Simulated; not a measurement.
Method: DFT PBE, scalar-relativistic, plane waves, PAW. All cells share a 420 eV cutoff and Γ-centred k meshes spaced at most about 0.3 Å⁻¹ (about 0.25 or finer for metals, 2π included). No spin polarisation.

Temperature and zero-point effects are left out.

Compare these two cells of Zr3SiW, each relaxed at this level.

A.

```
Zr Si W
1.0
     5.02218    0.00000    0.00000
     0.00000    5.02218    0.00000
     0.00000    0.00000    5.02218
Zr Si W
3 1 1
Direct
  0.00000 0.50000 0.50000
  0.50000 0.00000 0.50000
  0.50000 0.50000 0.00000
  0.00000 0.00000 0.00000
  0.50000 0.50000 0.50000
```

B.

```
Zr Si W
1.0
     4.85830    0.00000    0.00000
     0.00000    4.85830    0.00000
     0.00000    0.00000    4.85830
Zr Si W
3 1 1
Cartesian
  0.0000 2.4292 2.4292
  2.4292 2.4292 0.0000
  2.4292 0.0000 2.4292
  2.4292 2.4292 2.4292
  0.0000 0.0000 0.0000
```

**Question.** Which arrangement of the elements on these sites is preferred, and by what margin?

**Answer.** B is lower, by 262 meV/atom. The two share one framework of sites and differ in which element sits where. A has the antiperovskite type, space group Pm-3m (No. 221), 25.3 Å³/atom and no gap on its mesh; B has the antiperovskite type, space group Pm-3m (No. 221), 22.9 Å³/atom and no gap. Counting W or Zr atoms around Si (for each partner element, those within 1.25 times its shortest distance or 1.15 times the sum of covalent radii, where it is the nearest in units of that sum or under 1.3; the shortest distance is added where it is long for a bond), A has Si 12 from 3.6 Å and B has Si 6. The denser one is the lower, and pressure would at first widen the difference. Even the lower one lies +0.69 eV/atom against the reference forms of the elements (uncorrected), so neither is stable at this level. Both come from invented guesses. The lowest form computed isn't among them: it has space group I4mm (No. 107), 19.1 Å³/atom and lies 0.91 eV/atom below the best shown.

These runs have no spin–orbit coupling, which can matter for W. Cells relaxed within their symmetry can be saddle points.
